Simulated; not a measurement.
# TeO2 (fluorite): other levels of theory at one geometry

An exercise on one series of results from a longer session: the logs are not shown, and one member is left open.

Program: an electronic-structure code. Level of theory: DFT at several levels, plane waves, PAW. These are calculated values, not measurements.

2 further runs of the same task are left out: 2 that didn't finish.

## The system as given

The structure is cubic, space group Fm-3m (No. 225). The conventional cell has a = 5.386 Å, b = 5.386 Å, c = 5.386 Å, α = 90.00°, β = 90.00°, γ = 90.00°. Te (site symmetry m-3m) has 8 O at 2.33 Å as nearest neighbours. O (site symmetry -43m) is surrounded by 4 Te at 2.33 Å.

Coordinates:

```
CELL_PARAMETERS angstrom
0.00000 2.69290 2.69290
2.69290 0.00000 2.69290
2.69290 2.69290 0.00000
ATOMIC_POSITIONS crystal
Te 0.00000 0.00000 0.00000
O 0.25000 0.25000 0.25000
O 0.75000 0.75000 0.75000
```

An earlier run at PBE left this cell at 13.019 Å³/atom and 0.00 GPa (10×10×10 mesh), mesh gap 0.82 eV.

Levels to run: PBE+SOC; r²SCAN; PBEsol; LDA; HSE06. Hardware: 2 threads of Arm Neoverse V1, shared host.

Set-up of the first run:

File input.yaml:

```yaml
crystal:
  lattice:
    - [0.0, 2.6928989126, 2.6928989126]
    - [2.6928989126, 0.0, 2.6928989126]
    - [2.6928989126, 2.6928989126, 0.0]
  atoms:
    - { symbol: Te, position: [0.0, 0.0, 0.0] }
    - { symbol: O, position: [0.25, 0.25, 0.25] }
    - { symbol: O, position: [0.75, 0.75, 0.75] }
basis:
  ecutwfc: 420
  ecutrho_ratio: 4
kpoints:
  mp_grid: { grid: [10, 10, 10] }
hamiltonian:
  xc: pbe
scf:
  occupations: { method: gaussian, width: 0.05 }
output:
  forces: true
  stress: true
  eigenvalues: true
  populations: true
  dos: { projected: true, de: 0.02 }
  write_density: true
  write_potential: true
  elf: true
  volumetric_format: npy
magnetization:
  noncollinear: true
  spin_orbit: true
```

Run with:

```
$ dft run input.yaml --threads 2 --pin off --max-ram 2662MiB --backend cpu --events-out ev --progress --plain --runs-dir out
```

Among the steps run: PBE+SOC; r²SCAN; PBEsol; LDA; HSE06.

One of the session's tables, all rows but one given; the rest of the session is left out.

| level | gap on the mesh (eV) | pressure (GPa) |
| --- | --- | --- |
| PBE | 0.82 | 0.0 |
| LDA | ? | ? |
| PBEsol | 0.73 | -5.7 |
| PBE+SOC | 0.77 | 0.3 |
| r²SCAN | 1.00 | -4.8 |
| HSE06 | 1.64 | -8.9 |

**Question.** Estimate the row for LDA.

**Answer.** gap on the mesh (eV): 0.75; pressure (GPa): -9.7. In the column «gap on the mesh (eV)» it lies between PBEsol (0.73) and PBE+SOC (0.77).

The pressure runs from -9.7 GPa (LDA) to 0.3 GPa (PBE+SOC); a negative pressure means that level wants a smaller cell, a positive one a larger cell. The gap is widest with HSE06 (1.64 eV) and narrowest with PBEsol (0.73 eV). Total energies of different levels have different zeros and can't be compared.

To keep in mind: Warnings in the runs' records: stress exchange threshold loose, stress scf threshold loose.

Wall time of the runs with 3 atoms in the input: LDA single point, 1.4 s; PBEsol single point, 1.5 s; r2SCAN single point, 3.5 s; PBE single point with spin-orbit coupling, 9.2 s; PBE single point, 14 s; HSE06 single point, 19 s. They ran on 2 threads of Arm Neoverse V1. This isn't a like-for-like benchmark. The machines were shared, and the program was a development build.
